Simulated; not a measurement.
# Simulated XPS, UPS and emission spectra of CuI

Aim: the valence spectrum of CuI from He I to hard X-rays, and which orbitals make each feature.

Method: DFT, PBEsol, plane-wave PAW, default files, scalar-relativistic, in the first sound run; inputs show where later runs differ.

## 1. Starting point

It takes space group Pc (No. 7, monoclinic). The conventional cell has a = 4.254 Å, b = 8.512 Å, c = 7.365 Å, α = 90.00°, β = 125.23°, γ = 90.00°. Nearest to I lie 4 Cu at 2.60 to 2.61 Å. I has 4 Cu at 2.60 to 2.61 Å nearest. Nearest to Cu lie 4 I at 2.60 to 2.61 Å. Cu has 4 I at 2.60 to 2.61 Å nearest. Farther neighbours and most contacts between anions are not listed.

## 2. The base run

First the ground state, then the DOS by atom and shell, which the cross sections turn into spectra. The DOS is taken on a denser mesh than the density.

The input, input.yaml:

```yaml
crystal:
  lattice:
    - [4.2537394295, 0.0, 0.0]
    - [0.0, 8.51185989, 0.0]
    - [-4.2492013865, 0.0, 6.0158311103]
  atoms:
    - { symbol: I, position: [0.98761681, 0.87473816, 0.51927583] }
    - { symbol: I, position: [0.98761681, 0.12526184, 0.01927583] }
    - { symbol: I, position: [0.97567191, 0.37517429, 0.51707121] }
    - { symbol: I, position: [0.97567191, 0.62482571, 0.01707121] }
    - { symbol: Cu, position: [0.73916597, 0.87608225, 0.76957505] }
    - { symbol: Cu, position: [0.73916597, 0.12391775, 0.26957505] }
    - { symbol: Cu, position: [0.7246473, 0.37359918, 0.76697891] }
    - { symbol: Cu, position: [0.7246473, 0.62640082, 0.26697891] }
kpoints:
  mp_grid: { grid: [8, 4, 4] }
  band_path:
    path:
      - [0.0, 0.0, 0.0]
      - [0.0, 0.5, 0.0]
      - [0.0, 0.5, 0.5]
      - [0.0, 0.0, 0.5]
      - [0.0, 0.0, 0.0]
      - [-0.5, 0.0, 0.5]
      - [-0.5, 0.5, 0.5]
      - [0.0, 0.5, 0.0]
      - [-0.5, 0.5, 0.0]
      - [-0.5, 0.0, 0.0]
    npoints: 10
scf:
  occupations: { method: fermi_dirac, width: 0.02 }
  n_extra_bands: 20
hamiltonian:
  xc: pbesol
  pseudopotentials: { kind: paw }
output:
  forces: true
  stress: true
  dos:
    projected: true
    de: 0.05
    e_range: [-30, 12]
    nscf_kmesh: { grid: [12, 6, 8] }
  fatbands: true
```

The run is started by

```sh
> dft run input.yaml --threads 4 --pin off --max-ram 8192MiB --backend cpu --events-out ev --progress --plain --runs-dir out
```

Numbers of over 12 decimals in the logs are rounded to 6 here.

Log:

```text
scf.n_extra_bands = 20 over 72 filled bands (N_el = 144.0): the run solves 92 bands
Engine: dft, x86_64-unknown-linux-gnu
Pseudopotentials: kind: paw
Pseudopotential: I, paw, valence charge 17, recommended cutoff 420 eV (normal), I.paw
Pseudopotential: Cu, paw, valence charge 19, recommended cutoff 420 eV (normal), Cu.paw
Functional definition: PBEsol
  exchange = pbesol_x
  correlation = pbesol_c
Crystal: 8 atoms, lattice volume = 217.817 Å³
Basis set: ecut = 420 eV, 4279 PW (Γ), exchange–correlation on 60×120×100 points (8 copies of the dense FFT grid, shifted against one another)
Bands: 92, of which v1, the nominal top of the filled ones, is band 72 counted from 1 (71 counted from 0)
Symmetry: 2 space group operations
Space group: Pc (ITA 7), of the structure as read, at distance tolerance 6.0e-5 Å
k-points: 54 of 128 (time reversal used)
Non-local potential: I, projectors of the file, l = 0: 2, l = 1: 2, l = 2: 2, l = 3: 2
Non-local potential: Cu, projectors of the file, l = 0: 3, l = 1: 2, l = 2: 3, l = 3: 1
PAW form: soft (Blöchl's): semilocal exchange-correlation on the pseudo side does not see the compensation charge
PAW frozen core: I, regenerated for the run's functional, and the local potential with it (the file was generated under x = pbe(κ = 0.804, μ = 0.219515), c = pbe(β = 0.066725))
PAW frozen core: Cu, regenerated for the run's functional, and the local potential with it (the file was generated under x = pbe(κ = 0.804, μ = 0.219515), c = pbe(β = 0.066725))
PAW one-centre angular grid: I, 590 points (default); XC on 64 Gauss nodes
PAW one-centre angular grid: Cu, 590 points (default); XC on 64 Gauss nodes
Initial density: superposition of atomic densities (neutral atoms: chi_scale 0, normalization atom), corrected by the library's trained network
Initial wavefunctions: pseudopotential atomic-orbital guess
Functional: x = pbesol(κ = 0.804, μ = 0.123457), c = pbesol(β = 0.046)
SCF iter   1: F=—  HF=-56085.129918 eV  |F-HF|=—  |Δ(HF+E_count)|=         —  Δρ=8.26e-3  dr2=8.65e-2  ethr=1.77e-3  ⟨swp⟩=7.6  Hψ=21903  notcnv=0  defer=206
preconditioner: auto → Resta (q_TF=auto, 2.546 Å⁻¹)  ε∞=5.9  [insulator: Δε(μ)=0.985 eV  Ē_g=9.664 eV  σ=0.020 eV  W_gap=1.00  n_scr=56 (ndim 8)  ℏωp=21.3 eV  f_vac=0.171  D(μ)=0.00/eV (n_scr^D=0)  ε∞_Penn≈5.9]
SCF iter   2: F=—  HF=-56085.125211 eV  |F-HF|=—  |Δ(HF+E_count)|=   4.71e-3  Δρ=6.05e-3  dr2=4.99e-2  ethr=6.01e-5  ⟨swp⟩=2.9  Hψ=10191  notcnv=0  defer=752
SCF iter   3: F=—  HF=-56085.109625 eV  |F-HF|=—  |Δ(HF+E_count)|=   1.56e-2  Δρ=1.47e-3  dr2=5.08e-3  ethr=3.47e-5  ⟨swp⟩=2.0  Hψ=6008  notcnv=0  defer=752
SCF iter   4: F=—  HF=-56085.109175 eV  |F-HF|=—  |Δ(HF+E_count)|=   4.50e-4  Δρ=3.89e-4  dr2=2.67e-4  ethr=3.53e-6  ⟨swp⟩=2.0  Hψ=6488  notcnv=0  defer=752
SCF iter   5: F=—  HF=-56085.109327 eV  |F-HF|=—  |Δ(HF+E_count)|=   1.52e-4  Δρ=1.39e-4  dr2=7.64e-5  ethr=1.86e-7  ⟨swp⟩=2.1  Hψ=6289  notcnv=0  defer=752
SCF iter   6: F=—  HF=-56085.109341 eV  |F-HF|=—  |Δ(HF+E_count)|=   1.33e-5  Δρ=8.41e-5  dr2=9.94e-6  ethr=5.31e-8  ⟨swp⟩=2.0  Hψ=6160  notcnv=0  defer=752
SCF iter   7: F=—  HF=-56085.109346 eV  |F-HF|=—  |Δ(HF+E_count)|=   5.56e-6  Δρ=1.12e-4  dr2=1.66e-5  ethr=6.90e-9  ⟨swp⟩=2.0  Hψ=8104  notcnv=0  defer=752
SCF iter   8: F=—  HF=-56085.109343 eV  |F-HF|=—  |Δ(HF+E_count)|=   3.01e-6  Δρ=4.33e-5  dr2=2.63e-6  ethr=6.90e-9  ⟨swp⟩=2.0  Hψ=5408  notcnv=0  defer=752
SCF iter   9: F=—  HF=-56085.109343 eV  |F-HF|=—  |Δ(HF+E_count)|=   1.11e-7  Δρ=8.86e-6  dr2=1.16e-7  ethr=1.83e-9  ⟨swp⟩=2.0  Hψ=5895  notcnv=0  defer=752
SCF iter  10: F=-56085.109343 eV  HF=-56085.109343 eV  |F-HF|=3.67e-9  |Δ(HF+E_count)|=   3.23e-8  Δρ=1.65e-6  dr2=4.98e-9  ethr=6.94e-11  ⟨swp⟩=12.2  Hψ=25498  notcnv=0
SCF 1 converged in 10 iterations: F = -56085.109343 eV  dr2 = 4.98e-9
  greatest PAW one-centre occupation: 1.000 electrons in one spin orbital (limit 2), on the Cu atom at site 7 (counted from 0), in its partial waves of l = 0
NSCF: frozen V_eff on 91 k-points
NSCF: frozen V_eff on 200 k-points
SCF converged after 10 iterations
Free energy (F): -56085.109343 eV
Harris-Foulkes:  -56085.109343 eV  (|F-HF|=3.67e-9)
Internal energy: -56085.109343 eV  (E = F + TS)
E sigma→0 (E₀):  -56085.109343 eV
Fermi energy:    8.883681 eV
--- Per-component energies (eV) ---
  E_band       = -3448.104565
  E_kinetic    = 1960.171764
  E_local      = -30272.920965  (includes V_loc(G=0)·N_el)
  E_nonlocal   = 1268.154601
  E_hartree    = 14059.767617
  E_xc         = -855.112131
  E_vxc        = -962.845146  (∫ρ·V_xc dr)
  E_paw        = -25503.141933  (= ΣΔE_a)
  E_vpaw       = -3560.192448  (= ΣTr[D̂ρ^β])
  E_aug_tail   = 0.000938  (compensation charges beyond the density's cutoff)
  E_ewald      = -16744.502612
  E_core_change = 2.473377  (= ΣΔE_core)
  E_smearing   = -0.000000  (= −TS)
  E_closure    = -0.000000  (closes the sum)
  Σ components = -56085.109343   (vs F -56085.109343, Δ=0.00e0)
--- Forces (eV/Å), atoms counted from 1 ---
  atom   1  I     -0.01357281     0.00478627    -0.00707320
  atom   2  I     -0.01357281    -0.00478627    -0.00707320
  atom   3  I      0.02149257     0.00443323     0.00684976
  atom   4  I      0.02149257    -0.00443323     0.00684976
  atom   5  Cu    -0.01443340    -0.01374026    -0.00484089
  atom   6  Cu    -0.01443340     0.01374026    -0.00484089
  atom   7  Cu     0.00651380     0.02062515     0.00506473
  atom   8  Cu     0.00651380    -0.02062515     0.00506473
  max |Σ_I F_I| component: 8.07e-7 eV/Å
--- Stress (GPa, compression-positive) ---
       -1.724213       0.000000      -0.033049
        0.000000      -1.749842       0.000000
       -0.033049       0.000000      -1.731705
  P = ⅓ Tr σ = -1.7353 GPa (-17.353 kbar)
--- Band table (eV; the first three rows and the last of 54) ---
  k-point 0: bands = [... 68 lower, 7.6166, 8.3374, 8.3381, 8.3402, 9.4051, 10.8933, 11.1692, 11.7710, ... 16 higher]
  k-point 1: bands = [... 68 lower, 7.6018, 7.7415, 8.0131, 8.0141, 10.4758, 11.0093, 11.0817, 11.0819, ... 16 higher]
  k-point 2: bands = [... 68 lower, 7.5871, 7.5871, 7.5883, 7.5883, 10.4238, 10.4238, 11.5153, 11.5153, ... 16 higher]
  k-point 53: bands = [... 68 lower, 7.0826, 7.0826, 7.1027, 7.1027, 11.7514, 11.7514, 11.7818, 11.7818, ... 16 higher]
```

It took 2.7 min on 4 threads of Intel Xeon Platinum 8259CL at 2.50GHz (Skylake/Cascade Lake), shared host; peak memory 2.2 GiB; 11 min of CPU time.

Reading the cycles: dr2 is the Hartree energy of the density residual (eV), the measure of convergence; HF is the Harris–Foulkes estimate of the energy, which meets the free energy F at convergence.

This step gave:

| Quantity | Value |
| --- | --- |
| free energy | -56085.1093 eV |
| Fermi energy | 8.884 eV |
| symmetry operations | 2 |
| pressure | -1.735 GPa |
| gap on the k-mesh | 1.065 eV |
| zero of energy | valence-band maximum |
| share of occupied states in no projected shell | 0.0103 of the occupied states in the window |
| gap on the path | 1.065 eV |
| least direct gap on the path | 1.065 eV |
| valence top on path | 0 eV |

Electronic bands along the path, in eV, zero at the valence-band maximum; v1 is the highest filled band, c1 the lowest empty one:

```
  point     v4     v3     v2     v1    c1    c2    c3    c4
      Γ  -0.72   0.00   0.00   0.00  1.06  2.55  2.83  3.43
halfway  -0.48  -0.41  -0.18  -0.04  1.66  2.75  3.10  3.30
      Z  -0.66  -0.65  -0.18  -0.18  2.46  2.47  2.99  2.99
halfway  -0.41  -0.40  -0.39  -0.39  2.21  2.22  3.10  3.10
      D  -0.81  -0.81  -0.79  -0.79  2.77  2.77  2.79  2.79
halfway  -0.78  -0.78  -0.77  -0.77  2.30  2.30  3.14  3.14
      B  -0.75  -0.75  -0.75  -0.75  2.08  2.08  3.17  3.17
halfway  -0.74  -0.60  -0.33  -0.33  2.14  2.67  2.74  2.74
      Γ  -0.72   0.00   0.00   0.00  1.06  2.55  2.83  3.43
halfway  -1.25  -1.03  -0.65  -0.18  2.46  2.98  3.43  3.43
      A  -1.47  -1.47  -0.73  -0.73  2.55  2.55  2.83  2.83
halfway  -1.48  -1.48  -0.93  -0.93  2.77  2.77  3.06  3.06
      E  -1.26  -1.26  -1.24  -1.24  3.41  3.41  3.44  3.44
halfway  -0.95  -0.94  -0.94  -0.93  3.17  3.18  3.27  3.29
      Z  -0.66  -0.65  -0.18  -0.18  2.46  2.47  2.99  2.99
halfway  -1.16  -1.16  -0.69  -0.68  3.37  3.40  3.84  3.87
     C2  -1.08  -1.08  -1.07  -1.06  3.46  3.47  3.48  3.49
halfway  -1.01  -1.01  -0.85  -0.84  2.58  2.58  4.14  4.15
     Y2  -0.76  -0.76  -0.75  -0.75  2.08  2.08  4.55  4.55
```

Of the projections kept (I s, I p, Cu s, Cu d, not projected), the largest for each band there; the rest of the weight can lie on other orbitals:

```
point         v4         v3         v2         v1                  c1                  c2                  c3                  c4
    Γ  Cu d 0.62  Cu d 0.51  Cu d 0.51  Cu d 0.51           Cu s 0.75  not projected 0.97           Cu s 0.43           Cu s 0.48
    Z  Cu d 0.59  Cu d 0.59  Cu d 0.53  Cu d 0.53           Cu s 0.62           Cu s 0.62  not projected 0.64  not projected 0.64
    D  Cu d 0.64  Cu d 0.64  Cu d 0.64  Cu d 0.64           Cu s 0.50           Cu s 0.50           Cu s 0.50           Cu s 0.50
    B  Cu d 0.60  Cu d 0.60  Cu d 0.60  Cu d 0.60           Cu s 0.59           Cu s 0.59  not projected 0.72  not projected 0.72
    Γ  Cu d 0.62  Cu d 0.51  Cu d 0.51  Cu d 0.51           Cu s 0.75  not projected 0.97           Cu s 0.43           Cu s 0.48
    A  Cu d 0.84  Cu d 0.84  Cu d 0.62  Cu d 0.62  not projected 0.97  not projected 0.97           Cu s 0.43           Cu s 0.43
```

The DOS has structure finer than the step of the table below, so its rows give means over 1 eV, whole bins alone (the curve runs from -15.6 to 7.87 eV). Peaks (eV: height): total -13.4: 26.2, -5.3: 18.3, -3.8: 47.4, -2.0: 79.2; Cu 3d -3.7: 16.9, -2.0: 77.7; I 5p -5.3: 12.9, -3.8: 33.2, -0.9: 4.10; Cu 4s -13.6: 1.03, -5.3: 4.28, 3.2: 3.19; Cu 4p* 3.2: 4.33, 4.8: 6.69, 5.6: 8.75, 7.3: 5.33.

* holds the states left over by the projection beside any projected weight of its own. The DOS by E, zero at the valence-band maximum; means over each step; values in states/eV/cell:

```
E (eV)   total   Cu 3d     I 5p    Cu 4s   Cu 4p*     I 5s
   -15       0       0        0        0        0        0
   -14    5.02  0.0641   0.0142    0.481  0.00126     4.45
   -13    2.98  0.0578  0.00360   0.0725   9.7e-4     2.84
   -12       0       0        0        0        0        0
   -11       0       0        0        0        0        0
   -10       0       0        0        0        0        0
    -9       0       0        0        0        0        0
    -8       0       0        0        0        0        0
    -7       0       0        0        0        0        0
    -6    1.68  0.0557     1.24    0.365   0.0118   0.0119
    -5    6.99   0.570     5.04     1.23   0.0601   0.0914
    -4    15.3    4.37     10.6    0.147    0.168   0.0144
    -3       0       0        0        0        0        0
    -2    25.1    24.1    0.536    0.148    0.241   0.0973
    -1    13.5    9.70     3.36    0.122    0.260   0.0917
     0    1.36   0.745    0.578  0.00921   0.0204  0.00428
     1  0.0159  2.9e-4  0.00151   0.0107   2.4e-4  0.00314
     2   0.838  0.0112    0.138    0.488    0.115   0.0860
     3    6.22   0.102    0.972     2.32     2.62    0.201
     4    4.21  0.0455    0.531     1.08     2.51   0.0422
     5    6.25  0.0388    0.315    0.501     5.38   0.0144
     6    6.92  0.0372    0.172    0.222     6.48   0.0120
     7    4.98  0.0219    0.112    0.208     4.63  0.00737
```

Sums over each group's atoms; a table of it gives point samples, which can step over narrow peaks. DOS of the group against E, zero at the valence-band maximum; 7 of 8 lines; values in states/eV:

```
E (eV)  Cu7: Cu 3d  Cu5: Cu 3d  I3: I 5p  I1: I 5p  Cu7: Cu 4s  Cu5: Cu 4s  I1: I 5s
   -14     0.00631     0.00646   0.00423   0.00412       0.251       0.277      1.22
   -12           0           0         0         0           0           0         0
   -10           0           0         0         0           0           0         0
    -8           0           0         0         0           0           0         0
    -6           0           0         0         0           0           0         0
    -4        1.55        1.61      4.64      5.01      0.0783      0.0785   0.00698
    -2        34.0        34.6     0.154     0.157       0.102       0.102    0.0203
     0      0.0974      0.0975    0.0865    0.0868      4.7e-4      4.7e-4    2.1e-4
     2     0.00267     0.00268    0.0289    0.0288       0.111       0.109    0.0265
     4      0.0190      0.0191     0.228     0.231       0.450       0.461    0.0137
     6      0.0183      0.0184    0.0922    0.0922       0.128       0.128   0.00624
```

This run's widths, added to any smearing of the DOS itself: Gaussian 0.1 eV, Lorentzian 0.1 eV. Table of intensity by binding energy, zero at the valence-band maximum; values in % of the maximum within 13 eV:

```
binding energy (eV)  21.2 eV  40.8 eV  1486.7 eV  9251.7 eV
                 -1    0.241    0.170      0.211      0.157
                  0     1.98     1.07       1.50       1.52
                  1     27.0     17.8       22.7       18.2
                  2     77.5     89.7       89.7       13.1
                  3     1.63    0.927       1.27       1.22
                  4     43.9     10.6       24.6       45.9
                  5     9.54     1.72       5.40       12.2
                  6     1.26    0.226      0.710       1.59
                  7    0.238   0.0706      0.154      0.285
                  8    0.117   0.0421     0.0847      0.155
                  9   0.0724   0.0292     0.0609      0.124
                 10   0.0499   0.0221     0.0541      0.136
                 11   0.0368   0.0184     0.0636      0.206
                 12        -   0.0188      0.123      0.495
                 13        -   0.0646      0.952       4.31
                 14        -    0.298       5.58       25.4
                 15        -   0.0148      0.143      0.617
```

Maxima picked by a test of local sharpness, so broad peaks and shoulders can be missing; peaks within 0.45 eV of a curve's cut are left out. Valence peaks, by row:

```
photon energy (eV)  binding energy (eV)  height (% of the maximum within 13 eV)  main shell  its share (%)
              21.2                5.404                                   36.16        I 5p          96.97
              21.2                3.804                                     100        I 5p          83.07
              21.2                1.954                                   86.36       Cu 3d          97.85
              21.2                1.354                                    32.4       Cu 3d           67.2
              40.8                5.404                                   4.652        I 5p          71.92
              40.8                3.804                                   27.88       Cu 3d          71.53
              40.8                1.954                                     100       Cu 3d           99.8
              1487                 13.5                                   33.11        I 5s             97
              1487                5.404                                   19.47        I 5p          83.18
              1487                3.804                                   58.22        I 5p           65.9
              1487                1.954                                     100       Cu 3d          98.83
              9252                 13.5                                   151.8        I 5s          99.03
              9252                5.404                                   48.32        I 5p           85.2
              9252                3.804                                     100        I 5p          97.51
              9252                1.954                                   14.46       Cu 3d          77.43
              9252                1.104                                   18.39        I 5p          81.21
```

Shapes are the site's partial DOS without matrix elements, which overweights lines from ligand s bands. Intensity, Cu L-alpha against emission energy less the core level's binding energy, zero at the valence-band maximum; read off at these points:

emission energy less the core level's binding energy (eV), intensity, Cu L-alpha (% of the unpolarised maximum) and a bar:
```
   -15.50        0.1 
   -15.00        0.1 
   -14.50        0.2 
   -14.00        0.3 
   -13.50        0.6 
   -13.00        0.3 
   -12.50        0.2 
   -12.00        0.2 
   -11.50        0.2 
   -11.00        0.2 
   -10.50        0.2 
   -10.00        0.3 
    -9.50        0.3 
    -9.00        0.3 
    -8.50        0.4 
    -8.00        0.5 
    -7.50        0.6 
    -7.00        0.7 
    -6.50        1.0 
    -6.00        1.5 
    -5.50        2.9 #
    -5.00        4.3 #
    -4.50        8.0 ##
    -4.00       17.2 #####
    -3.83       19.7 ######
    -3.50       14.3 ####
    -3.00       11.6 ###
    -2.50       29.6 #########
    -2.00       95.1 #############################
    -1.93       99.4 ##############################
    -1.50       70.8 #####################
    -1.00       41.5 #############
    -0.50       20.3 ######
     0.00        8.2 ##
     0.50        3.8 #
     1.00        2.3 #
```

Recipe: projected DOS times atomic cross section and asymmetry factor (linear light, 54.7° from the polarisation), occupied states only, Fermi edge at 300 K, a Lorentzian width of 0.1 eV growing by 0 eV per eV of binding energy, and a resolution of 0.1 eV. Curves are cut 10 eV under the photon energy, above any shell that the free atom's threshold puts out of reach, or at the lower edge of the window: 11.2 eV at 21.2 eV, 15.7 eV at 40.8 eV, 15.7 eV at 1486.7 eV and 15.7 eV at 9251.7 eV. A star in tables and legends marks shells that hold the states left over by the projection (1.0 % of the filled ones), a stand-in for orbitals that the files don't project on. Matrix elements of the solid and inelastic losses aren't modelled, nor non-dipole terms, which matter above 3 keV.

How the area divides among the shells (%):

```
shell  21.2 eV  40.8 eV  1486.7 eV  9251.7 eV
 I 5s      0.0      0.9       13.1       42.2
 I 5p     56.4      9.4       29.0       50.7
Cu 4s      0.1      0.2        1.3        2.7
Cu 3d     43.4     89.5       56.6        4.4
```

At this level the gap is 1.06 eV on the path.

(Part 1 of 4 ends here.)

[Logs are printed without paths, hosts, clocks, repeated set-up lines and the standing remarks that a program may print on its own settings, such as how far it seeks lower states.]

[Hosts, paths, dates, database ids (printed as entryN), source tags and the programs' standing remarks are cut or masked in the printed files.]

[Maps of the electrostatic potential energy from the program leave out the sawtooth potential of an applied field or a dipole correction, so their vacuum need not be flat; work functions include it.]

[Peak lists hold at most the 14 tallest peaks of each spectrum; further lines can be left out.]
